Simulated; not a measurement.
## BaN₂O₆: Field gradients at the nuclei

The cell is an entry of the Crystallography Open Database (COD), ions relaxed with PBE at fixed cell.

```
Ba N O
1.0
     8.12600    0.00000    0.00000
     0.00000    8.12600    0.00000
     0.00000    0.00000    8.12600
Ba N O
4 8 24
Cartesian
  0.0009 0.0009 0.0009
  4.0621 -0.0009 4.0639
  4.0639 4.0621 -0.0009
  -0.0009 4.0639 4.0621
  2.8593 2.8593 2.8593
  1.2037 5.2667 6.9223
  6.9223 1.2037 5.2667
  5.2667 6.9223 1.2037
  5.2620 5.2620 5.2620
  6.9270 2.8640 1.1990
  1.1990 6.9270 2.8640
  2.8640 1.1990 6.9270
  2.3202 2.3665 3.8889
  1.7428 5.7595 7.9519
  6.3832 1.6965 4.2371
  5.8058 6.4295 0.1741
  3.8889 2.3202 2.3665
  7.9519 1.7428 5.7595
  4.2371 6.3832 1.6965
  0.1741 5.8058 6.4295
  2.3665 3.8889 2.3202
  5.7595 7.9519 1.7428
  1.6965 4.2371 6.3832
  6.4295 0.1741 5.8058
  5.7996 5.7567 4.2324
  6.3894 2.3693 0.1694
  1.7366 6.4323 3.8936
  2.3264 1.6937 7.9566
  4.2324 5.7996 5.7567
  0.1694 6.3894 2.3693
  3.8936 1.7366 6.4323
  7.9566 2.3264 1.6937
  5.7567 4.2324 5.7996
  2.3693 0.1694 6.3894
  6.4323 3.8936 1.7366
  1.6937 7.9566 2.3264
```

Sites (sets of like atoms) are named by element and the number of their first atom in this list.

Level of theory: DFT, r2SCAN, plane waves and PAW, scalar-relativistic, 500 eV cutoff, Γ-centred 3×3×3 k-points, Fermi–Dirac smearing 0.02 eV.

Conventions: |V_zz| ≥ |V_yy| ≥ |V_xx|, η = (V_xx − V_yy)/V_zz, C_Q = eQV_zz/h.

Ba-135: I = 3/2, Q = 153.0 mb; ¹⁴N: I = 1, Q = 20.44 mb; 17O: I = 5/2, Q = -25.58 mb. Quadrupole moments are those of Pyykkö's year-2017 table.

Problem. Give the quadrupolar parameters of the distinct sites.

Solution. 

```
site    atoms (order as listed)                              first shell  V_xx, V_yy, V_zz (10²¹ V/m²)     η  C_Q (MHz)
  Ba                 1, 2, 3, 4                      12 O at 2.88–2.94 Å             1.16, 1.16, -2.32  0.00      -8.59
   N       5, 6, 7, 8, 9, 10, …                            3 O at 1.26 Å             0.19, 0.19, -0.38  0.00     -0.188
   O  13, 14, 15, 16, 17, 18, …  1 N at 1.26 Å; also 2 Ba at 2.88–2.94 Å           -2.91, -18.66, 21.6  0.73      -13.3
```

An axis of threefold or higher order runs through Ba and N, so V_zz lies along it and η is zero. At O V_zz points along its bond to N (within 1°).

The largest force is 0.6 eV/Å, so the atoms aren't at the calculated equilibrium and relaxing them would move these values. Without spin–orbit coupling (the program notes it for Ba) the gradients can shift by some per cent, and by up to a factor of two, as the program warns. The database positions were far from equilibrium, so the relaxed structure may not be the compound's real one.

The run took 47 s of wall time (47 s of CPU time) and 1.7 GiB at its peak, on 1 thread of AMD EPYC 9R45 96-Core Processor (Zen 5) (x86_64; 44 cores open to the job, memory cap 3.0 GiB, no GPU), a shared host with a load of 0.8 a core.
